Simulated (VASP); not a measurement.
A run of VASP 6.6.1:

File POSCAR:

```
GaF
1.0
    0.0000000000      2.5769602800      2.5769602800
    2.5769602800      0.0000000000      2.5769602800
    2.5769602800      2.5769602800      0.0000000000
Ga F
1 1
Direct
    0.2500000000      0.2500000000      0.2500000000
    0.0000000000      0.0000000000      0.0000000000
```

INCAR.step1

```
PREC     = Accurate       # precision mode
ENCUT    = 520            # plane-wave cutoff, eV
EDIFF    = 1E-6           # SCF threshold, eV
ISMEAR   = -1             # smearing method
SIGMA    = 0.05           # smearing width, eV
LREAL    = False          # projectors in reciprocal space
LASPH    = True           # aspherical terms in the spheres
NELM     = 60             # most SCF steps
ALGO     = Normal         # electronic algorithm
ISIF     = 2              # what is computed and relaxed
LWAVE    = False          # write WAVECAR
LCHARG   = True           # write CHGCAR
GGA      = PE             # functional
```

The input KPOINTS.step1:

```
regular mesh
0
Gamma
  9 9 9
```

Contents of INCAR.step2:

```
PREC     = Accurate       # precision mode
ENCUT    = 520            # plane-wave cutoff, eV
EDIFF    = 1E-6           # SCF threshold, eV
ISMEAR   = 0              # smearing method
SIGMA    = 0.05           # smearing width, eV
LREAL    = False          # projectors in reciprocal space
LASPH    = True           # aspherical terms in the spheres
NELM     = 60             # most SCF steps
ALGO     = Normal         # electronic algorithm
ISIF     = 2              # what is computed and relaxed
LWAVE    = False          # write WAVECAR
LCHARG   = False          # write CHGCAR
GGA      = PE             # functional
ICHARG   = 11             # starting density
```

The input KPOINTS.step2:

```
path GXWKGLUWLK,UX
10
line-mode
reciprocal
 0.0000000000  0.0000000000  0.0000000000  G
 0.5000000000  0.0000000000  0.5000000000  X

 0.5000000000  0.0000000000  0.5000000000  X
 0.5000000000  0.2500000000  0.7500000000  W

 0.5000000000  0.2500000000  0.7500000000  W
 0.3750000000  0.3750000000  0.7500000000  K

 0.3750000000  0.3750000000  0.7500000000  K
 0.0000000000  0.0000000000  0.0000000000  G

 0.0000000000  0.0000000000  0.0000000000  G
 0.5000000000  0.5000000000  0.5000000000  L

 0.5000000000  0.5000000000  0.5000000000  L
 0.6250000000  0.2500000000  0.6250000000  U

 0.6250000000  0.2500000000  0.6250000000  U
 0.5000000000  0.2500000000  0.7500000000  W

 0.5000000000  0.2500000000  0.7500000000  W
 0.5000000000  0.5000000000  0.5000000000  L

 0.5000000000  0.5000000000  0.5000000000  L
 0.3750000000  0.3750000000  0.7500000000  K

 0.6250000000  0.2500000000  0.6250000000  U
 0.5000000000  0.0000000000  0.5000000000  X
```

Potentials or basis: VASP PAW PBE potentials, release 64 (Ga_d, F).

The run is started by

```sh
$ cat potpaw_PBE.64/Ga_d/POTCAR potpaw_PBE.64/F/POTCAR > POTCAR
$ cp INCAR.step1 INCAR
$ cp KPOINTS.step1 KPOINTS
$ mpirun -np 1 vasp_std > vasp.out
$ cp INCAR.step2 INCAR
$ cp KPOINTS.step2 KPOINTS
$ mpirun -np 1 vasp_std > vasp.out
```

Hardware: 1 thread of Intel(R) Xeon(R) 6975P-C (Granite Rapids) (shared host).

How long does it take, and how much memory?

It took 16 s on 1 thread of Intel(R) Xeon(R) 6975P-C (Granite Rapids) (shared host), peak memory 0.18 GiB. Counts: scf iterations 7, k points 100.
